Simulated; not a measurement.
The calculation used DFT PBE, scalar-relativistic, plane waves, PAW. Settings: cutoff 420 eV, Γ-centred meshes spaced at most about 0.3 Å⁻¹, and about 0.25 Å⁻¹ or finer for metals (2π included), Gaussian smearing. No spin polarisation.

Temperature and zero-point effects are left out.

Compare these two cells of Ti3SiN4, each relaxed at this level.

A.

Space group Pmm2 (No. 25). a = 2.992 Å, b = 8.301 Å, c = 3.057 Å, α = 90.00°, β = 90.00°, γ = 90.00°
```json
{"atom": "Ti", "site": "2h", "symmetry": "m..", "x": "0.5000", "y": "0.2606", "z": "0.0027"}
{"atom": "Ti", "site": "1b", "symmetry": "mm2", "x": "0.0000", "y": "0.5000", "z": "0.5052"}
{"atom": "Si", "site": "1a", "symmetry": "mm2", "x": "0.0000", "y": "0.0000", "z": "0.3927"}
{"atom": "N", "site": "1d", "symmetry": "mm2", "x": "0.5000", "y": "0.5000", "z": "0.0035"}
{"atom": "N", "site": "2g", "symmetry": "m..", "x": "0.0000", "y": "0.7809", "z": "0.5116"}
{"atom": "N", "site": "1c", "symmetry": "mm2", "x": "0.5000", "y": "0.0000", "z": "0.0701"}
```

B.

Space group P4/mmm (No. 123). a = 2.973 Å, b = 2.973 Å, c = 8.401 Å, α = 90.00°, β = 90.00°, γ = 90.00°
```tsv
atom	site	symmetry	x	y	z
Ti	2g	4mm	0.0000	0.0000	0.7386
Ti	1d	4/mmm	0.5000	0.5000	0.5000
Si	1c	4/mmm	0.5000	0.5000	0.0000
N	1b	4/mmm	0.0000	0.0000	0.5000
N	2h	4mm	0.5000	0.5000	0.2230
N	1a	4/mmm	0.0000	0.0000	0.0000
```

Task: Which would you expect to be lower, and how large is the difference?

Result: A is lower, by 31 meV/atom. A has Ti and Si ordered on rock salt sites, space group Pmm2 (No. 25), 9.5 Å³/atom and no gap on its mesh; B has Ti and Si ordered on rock salt sites, space group P4/mmm (No. 123), 9.3 Å³/atom and no gap. Counting N atoms around Si and Ti (those within 1.25 times the shortest such distance or 1.15 times the sum of covalent radii; a plus sign parts nearer from farther groups; a slash parts the counts of unlike sites), A has Ti 6, Si 4 and B has Ti 4+2/6, Si 2+4. In A, around Ti on a site of symmetry m lie 1 N at 1.99 Å, 5 N at 2.15–2.19 Å, 2 Si at 2.89 Å and 8 Ti at 2.92–3.06 Å; Si has 4 N at 1.79–1.85 Å, 2 N at 2.55 Å and 4 Ti at 2.89 Å; N on a site of symmetry mm2 has 2 Ti at 1.99 Å and 4 Ti at 2.13–2.14 Å; 3 more sites not described. In B, Ti on a site of symmetry 4mm has 1 N at 2.00 Å, 5 N at 2.13–2.20 Å and 8 Ti at 2.90–2.97 Å; around Si lie 2 N at 1.87 Å and 4 N at 2.10 Å; N on a site of symmetry 4/mmm has 6 Ti at 2.00–2.10 Å; 3 more sites not described. Origin: A, invented, then shaken at random and relaxed again; B, invented. Shaken at random and relaxed again, B falls into A, 31 meV/atom lower, so it is a saddle point or a shallow minimum.

Cells without such a test can be saddle points.
